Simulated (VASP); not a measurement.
# AlFe in VASP: relaxation of the atoms with PBE

Aim: the relaxation of the atoms of AlFe with PBE.

All numbers are computed with VASP 6.6.1; they aren't measurements. Logs are shortened: lines on timing, memory, paths and dates and some standing lists are left out, and cuts for length are marked.

## 1. The slab as given

The cell holds a slab with vacuum, 8 atoms: a = 2.868 Å, b = 4.056 Å, c = 20.085 Å, α = 90.00°, β = 90.00°, γ = 90.00°.

The cell was built by a generator and needn't be a form met in nature.

## 2. Relaxation of the atoms, PBE

INCAR reads:

```
SYSTEM = AlFe
PREC = Accurate
ENCUT = 700
EDIFF = 1E-6
ISMEAR = 1
SIGMA = 0.1
LREAL = .FALSE.
LASPH = .TRUE.
NELM = 120
ALGO = Fast
ISIF = 2
LWAVE = .FALSE.
LCHARG = .FALSE.
LDIPOL = .TRUE.
IDIPOL = 3
DIPOL = 0.5 0.5 0.500
GGA = PE
IBRION = 2
NSW = 90
EDIFFG = -0.01
KPAR = 2
```

KPOINTS reads:

```
Automatic mesh
0
G
  13 10 1
  0 0 0
```

POSCAR reads:

```
AlFe
1.0
    2.8683300000      0.0000000000      0.0000000000
    0.0000000000      4.0564311700      0.0000000000
    0.0000000000      0.0000000000     20.0845965100
Fe Al
4 4
Direct
    0.0000000000      0.0000000000      0.3485258000
    0.0000000000      0.5000000000      0.4495102800
    0.0000000000      0.0000000000      0.5504947500
    0.0000000000      0.5000000000      0.6514742000
    0.5000000000      0.5000000000      0.3485258000
    0.5000000000      0.0000000000      0.4495102800
    0.5000000000      0.5000000000      0.5504947500
    0.5000000000      0.0000000000      0.6514742000
```

Potentials or basis: VASP PAW PBE potentials, release 64 (Fe, Al).

Run with:

```sh
> cat potpaw_PBE.64/Fe/POTCAR potpaw_PBE.64/Al/POTCAR > POTCAR
> mpirun -np 2 vasp_std > vasp.out
```

OUTCAR:

```text
SYSTEM = AlFe
   PREC = Accurate
   ENCUT = 700
   EDIFF = 1E-6
   ISMEAR = 1
   LREAL = .FALSE.
   LASPH = .TRUE.
   NELM = 120
   ISIF = 2
   GGA = PE
   IBRION = 2
   NSW = 90
   EDIFFG = -0.01

 ion  position               nearest neighbor table
   1  0.000  0.000  0.349-   5 2.48   5 2.48   5 2.48   5 2.48   6 2.48   6 2.48   2 2.87   2 2.87

   2  0.000  0.500  0.450-   6 2.48   6 2.48   6 2.48   6 2.48   7 2.48   7 2.48   5 2.48   5 2.48
                             3 2.87   3 2.87   1 2.87   1 2.87
   3  0.000  0.000  0.550-   8 2.48   8 2.48   7 2.48   7 2.48   7 2.48   7 2.48   6 2.48   6 2.48
                             4 2.87   4 2.87   2 2.87   2 2.87
   4  0.000  0.500  0.651-   7 2.48   7 2.48   8 2.48   8 2.48   8 2.48   8 2.48   3 2.87   3 2.87

   5  0.500  0.500  0.349-   1 2.48   1 2.48   1 2.48   1 2.48   2 2.48   2 2.48   6 2.87   6 2.87

   6  0.500  0.000  0.450-   2 2.48   2 2.48   2 2.48   2 2.48   3 2.48   3 2.48   1 2.48   1 2.48
                             7 2.87   7 2.87   5 2.87   5 2.87
   7  0.500  0.500  0.550-   4 2.48   4 2.48   3 2.48   3 2.48   3 2.48   3 2.48   2 2.48   2 2.48
                             8 2.87   8 2.87   6 2.87   6 2.87
   8  0.500  0.000  0.651-   3 2.48   3 2.48   4 2.48   4 2.48   4 2.48   4 2.48   7 2.87   7 2.87

  LATTYP: Found a simple orthorhombic cell.
 ALAT       =     2.8683300000
 B/A-ratio  =     1.4142135563
 C/A-ratio  =     7.0021916969

  Lattice vectors:

 A1 = (   2.8683300000,   0.0000000000,   0.0000000000)
 A2 = (   0.0000000000,   4.0564311700,   0.0000000000)
 A3 = (   0.0000000000,   0.0000000000,  20.0845965100)

Analysis of symmetry for initial positions (statically):
=====================================================================
 Subroutine PRICEL returns:
 Original cell was already a primitive cell.

 Routine SETGRP: Setting up the symmetry group for a
 simple orthorhombic supercell.

 Subroutine GETGRP returns: Found  8 space group operations
 (whereof  4 operations were pure point group operations)
 out of a pool of  8 trial point group operations.

The static configuration has the point symmetry C_2v.
 The point group associated with its full space group is D_2h.

Analysis of symmetry for dynamics (positions and initial velocities):
=====================================================================
 Subroutine PRICEL returns:
 Original cell was already a primitive cell.

 Routine SETGRP: Setting up the symmetry group for a
 simple orthorhombic supercell.

 Subroutine GETGRP returns: Found  8 space group operations
 (whereof  4 operations were pure point group operations)
 out of a pool of  8 trial point group operations.

[... 147 lines left out ...]
 Methfessel and Paxton  Order N= 1 SIGMA  =   0.10
  energy-cutoff  :      700.00
  volume of cell :      233.69
 maximum number of plane-waves:      9864
 NGX is ok and might be reduce to    28
   NGX = 13   NGY = 17   NGZ = 87

--------------------------------------- Ionic step        1  -------------------------------------------

 number of electron      43.9999991 magnetization

 Free energy of the ion-electron system (eV)
  ---------------------------------------------------
  ext. energy  EPLUGINS =         0.00000000
  ---------------------------------------------------
  free energy    TOTEN  =       -47.02609604 eV

  energy without entropy =      -47.02300255  energy(sigma->0) =      -47.02506488

------------------------ aborting loop because EDIFF is reached ----------------------------------------

  FORCE on cell =-STRESS in cart. coord.  units (eV):
  Direction    XX          YY          ZZ          XY          YZ          ZX
  --------------------------------------------------------------------------------------
  -------------------------------------------------------------------------------------
  Total       -3.9539629     -3.4762071     -0.4345795      0.0000000      0.0000000      0.0000000
  in kB      -27.1085843    -23.8330646     -2.9795004      0.0000000      0.0000000      0.0000000
  external PRESSURE =     -17.9737164 kB  Pullay stress =       0.0000000 kB
[... 107 lines left out ...]
  FREE ENERGIE OF THE ION-ELECTRON SYSTEM (eV)
  ---------------------------------------------------
  free  energy   TOTEN  =       -47.0410952964 eV

  energy  without entropy=      -47.0373372588  energy(sigma->0) =      -47.03984262

[... ionic steps 4 to 8 ...]

--------------------------------------- Ionic step        9  -------------------------------------------

 number of electron      43.9999989 magnetization

------------------------ aborting loop because EDIFF is reached ----------------------------------------
[... 79 lines left out ...]
--------------------------------------- Ionic step       11  -------------------------------------------

 number of electron      43.9999989 magnetization

 dipolmoment           0.000000      0.000000     -0.000690 electrons x Angstroem

 Free energy of the ion-electron system (eV)
  ---------------------------------------------------
  ext. energy  EPLUGINS =         0.00000000
  ---------------------------------------------------
  free energy    TOTEN  =       -47.04818421 eV

  energy without entropy =      -47.04326845  energy(sigma->0) =      -47.04654563

 E-fermi :   0.5576     XC(G=0):  -5.9531

 val. band max:        0.5440457929   @ k =   0.0000   0.1000   0.0000
 cond. band min:       0.5582985000   @ k =   0.2308   0.3000   0.0000
 fundamental gap:      0.0142527072
 Fermi energy:         0.5576063705

 k-point     1 :       0.0000    0.0000    0.0000
  band No.  band energies     occupation
      1      -9.3238      2.00000
      2      -7.9570      2.00000
      3      -6.1526      2.00000
      4      -4.4934      2.00000
      5      -2.1873      2.00000
      6      -1.9285      2.00000
[... 709 lines left out ...]
     26       1.1289     -0.00000
     27       2.2352     -0.00000

 [... further k-points ...]

------------------------ aborting loop because EDIFF is reached ----------------------------------------

 vacuum level on the upper side and lower side of the slab       (xc-potential included)        -0.195        -0.184

  FORCE on cell =-STRESS in cart. coord.  units (eV):
  Direction    XX          YY          ZZ          XY          YZ          ZX
  --------------------------------------------------------------------------------------
  -------------------------------------------------------------------------------------
  Total       -4.1968314     -3.3202538      0.0468853      0.0000000      0.0000000      0.0000000
  in kB      -28.7737034    -22.7638399      0.3214479      0.0000000      0.0000000      0.0000000
  external PRESSURE =     -17.0720318 kB  Pullay stress =       0.0000000 kB
[... 23 lines left out ...]
  FREE ENERGIE OF THE ION-ELECTRON SYSTEM (eV)
  ---------------------------------------------------
  free  energy   TOTEN  =       -47.0481842121 eV

  energy  without entropy=      -47.0432684530  energy(sigma->0) =      -47.04654563

 reached required accuracy - stopping structural energy minimisation

 vacuum level on the upper side and lower side of the slab         5.068         5.077
```

Wall time 39 min (2 MPI ranks of Intel Xeon Platinum 8259CL at 2.50GHz (Skylake/Cascade Lake), shared host); peak memory 0.69 GiB.

Results:

```yaml
Free_energy: -47.0482 eV
Energy_gained_by_relaxing: 2.8 meV/atom
Ionic_steps: 11
Largest_force_after_relaxing: 0.006 eV/Å
Band_gap_on_the_k_mesh: none (metal or under the smearing width)
```

Forces in eV/Å, atoms in the order of the input:
```
Fe   0.000  0.000 -0.005
Fe   0.000  0.000  0.001
Fe   0.000  0.000 -0.001
Fe   0.000  0.000  0.005
Al   0.000  0.000 -0.006
Al   0.000  0.000  0.003
Al   0.000  0.000 -0.003
Al   0.000  0.000  0.006
```

The path:
| step | energy change (eV) | largest force (eV/Å) | pressure (GPa) |
| --- | --- | --- | --- |
| 1 | 0.0000 | 0.2199 | -1.80 |
| 2 | -0.0100 | 0.1629 | -1.75 |
| 3 | -0.0150 | 0.1124 | -1.72 |
| 4 | -0.0171 | 0.0604 | -1.71 |
| 5 | -0.0175 | 0.1003 | -1.68 |
| 6 | -0.0190 | 0.0758 | -1.69 |
| 7 | -0.0216 | 0.0231 | -1.69 |
| 8 | -0.0219 | 0.0304 | -1.69 |
| 9 | -0.0220 | 0.0212 | -1.70 |
| 10 | -0.0220 | 0.0155 | -1.68 |
| 11 | -0.0221 | 0.0057 | -1.71 |

Final structure:
```
CELL_PARAMETERS angstrom
2.86833 0.00000 0.00000
0.00000 4.05643 0.00000
0.00000 0.00000 20.08460
ATOMIC_POSITIONS crystal
Fe 0.00000 0.00000 0.35159
Fe 0.00000 0.50000 0.44872
Fe 0.00000 0.00000 0.55128
Fe 0.00000 0.50000 0.64841
Al 0.50000 0.50000 0.34576
Al 0.50000 0.00000 0.45116
Al 0.50000 0.50000 0.54884
Al 0.50000 0.00000 0.65424
```

Spin polarisation is off, so any magnetic state and its effect on volume and gap are missing.
